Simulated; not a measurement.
The calculation used DFT PBE, scalar-relativistic, plane waves, PAW. All cells share a 420 eV cutoff and Γ-centred k meshes spaced about 0.3 Å⁻¹ or finer (0.25 for metals, 2π included). No spin polarisation in the final relaxations.

Each of these unrelaxed guesses is relaxed in cell and atoms within its symmetry. A guess keeps its type if space group and coordination stay and the shape of the cell changes little (axis ratios within about 15 %, angles within 6°); the volume may change.

1. Al3Bi2O

Space group Amm2 (No. 38). a = 9.315 Å, b = 4.632 Å, c = 6.387 Å, α = 90.00°, β = 90.00°, γ = 90.00°
```tsv
atom	site	symmetry	x	y	z
Al	4c	.m.	0.7609	0.5000	0.3347
Al	2b	mm2	0.5000	0.5000	0.4506
Bi	4c	.m.	0.7965	0.5000	0.7067
O	2b	mm2	0.5000	0.5000	0.0215
```

2. Sc3S5

Space group R-3m:H (No. 166). a = 3.650 Å, b = 3.650 Å, c = 42.800 Å, α = 90.00°, β = 90.00°, γ = 120.00°
```json
{"atom": "Sc", "site": "6c", "symmetry": "3m", "x": "0.0000", "y": "0.0000", "z": "0.3000"}
{"atom": "Sc", "site": "3b", "symmetry": "-3m", "x": "0.3333", "y": "0.6667", "z": "0.1667"}
{"atom": "S", "site": "6c", "symmetry": "3m", "x": "0.3333", "y": "0.6667", "z": "0.2667"}
{"atom": "S", "site": "3a", "symmetry": "-3m", "x": "0.0000", "y": "0.0000", "z": "0.0000"}
{"atom": "S", "site": "6c", "symmetry": "3m", "x": "0.0000", "y": "0.0000", "z": "0.2000"}
```

3. Mg5SnN2

Space group P4/mmm (No. 123). a = 4.200 Å, b = 4.200 Å, c = 7.200 Å, α = 90.00°, β = 90.00°, γ = 90.00°
```json
{"atom": "Mg", "site": "4i", "symmetry": "2mm.", "x": "0.0000", "y": "0.5000", "z": "0.3000"}
{"atom": "Mg", "site": "1c", "symmetry": "4/mmm", "x": "0.5000", "y": "0.5000", "z": "0.0000"}
{"atom": "Sn", "site": "1a", "symmetry": "4/mmm", "x": "0.0000", "y": "0.0000", "z": "0.0000"}
{"atom": "N", "site": "2h", "symmetry": "4mm", "x": "0.5000", "y": "0.5000", "z": "0.3000"}
```

Q: Which keep their type?

A: Guesses 2 and 3 keep their type.

| guess | kept | start group | end group | V start (Å³/atom) | V end | b/a and c/a, end over start | nearest neighbours start | nearest neighbours end |
| --- | --- | --- | --- | --- | --- | --- | --- | --- |
| 1 | no | Amm2 | Amm2 | 23.0 | 23.9 | 0.64, 1.22 | Al 4, Bi 3, O 2 | Al 1/2, Bi 6, O 4 |
| 2 | yes | R-3m | R-3m | 20.6 | 23.8 | 1.00, 1.08 | S 3/6, Sc 6 | S 3/6, Sc 6 |
| 3 | yes | P4/mmm | P4/mmm | 15.9 | 18.7 | 1.00, 1.15 | Mg 2, N 5, Sn 12 | Mg 2, N 5, Sn 12 |

Neighbours count within 15 % of an atom's shortest distance; end groups are read at 0.02 Å (0.05 Å in metals).

No dispersion correction is applied, so the spacing and binding between layers, chains or molecules are poorly described (Sc3S5 R-3m). These runs have no spin–orbit coupling, which can matter for Bi. In Sc3S5 R-3m an odd number of electrons in the primitive cell allows no gap without spin; a larger cell or a magnetic state could open one. The Al3Bi2O Amm2 cell has imaginary phonons, to 41i cm⁻¹ on its k mesh, which in a cell without a gap can be an artefact. Without a clear test, and held by symmetry: Sc3S5 R-3m and Mg5SnN2 P4/mmm.

In counts of neighbours, a slash parts the counts of unlike sites.

Run times: 6 of the runs behind this (PBE cell relaxation; inputs of 6 to 8 atoms) needed 24 s to 15 min of wall time each (median 1.9 min), on one thread of Arm Neoverse V1 or Arm Neoverse V2. Launch command: `dft run input.yaml --threads 1 --pin off --max-ram 2560MiB --backend cpu --events-out ev --progress --plain --runs-dir out`. The hosts were shared with other jobs. The program was a development build.
